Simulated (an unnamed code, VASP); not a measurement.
# CF: VASP beside the unnamed code

```xyz
4
Lattice="2.5983 0.0000 0.0000 -1.2991 2.2502 0.0000 0.0000 0.0000 32.0000" Properties=species:S:1:pos:R:3 pbc="T T T"
C     0.0000    1.5001   16.2461
C     1.2991    0.7501   15.7539
F     0.0000    1.5001   17.6176
F     1.2991    0.7501   14.3824
```

The cell was built by a generator and needn't be a form met in nature.

Alike in both runs: functional PBE; dispersion D3(BJ); k mesh 12 × 12 × 1; occupations gaussian, width 0.02 eV; no spin polarisation.

The unnamed code relaxed the structure, and its values are those at the end. VASP's run is a single point on that final structure, the one shown.

|  | VASP | unnamed code |
| --- | --- | --- |
| version | VASP 6.6.1 | unnamed code |
| potentials or method | VASP PAW PBE potentials, release 64 (C, F) | scalar-relativistic, plane waves, PAW |
| plane-wave cutoff (eV) | 520 | 420 |
| valence electrons in the cell | 22 | 22 |

The unnamed code gave:

| Item | Value |
| --- | --- |
| gap on the k mesh at the Fermi level (eV) | 3.20 |
| least direct gap on the mesh (eV) | 3.20 |
| rms of the force components (eV/Å) | 0.000 |

Question: Which values does VASP return?

Answer: gap on the k mesh at the Fermi level (eV): 3.16; least direct gap on the mesh (eV): 3.16; rms of the force components (eV/Å): 0.211.

One of these differences is far larger than is usual between the two programs; its cause wasn't traced. The functional is the same, so the differences come from potentials, cutoffs and numerics.

PBE gaps usually lie below the measured ones, often by a third to a half.
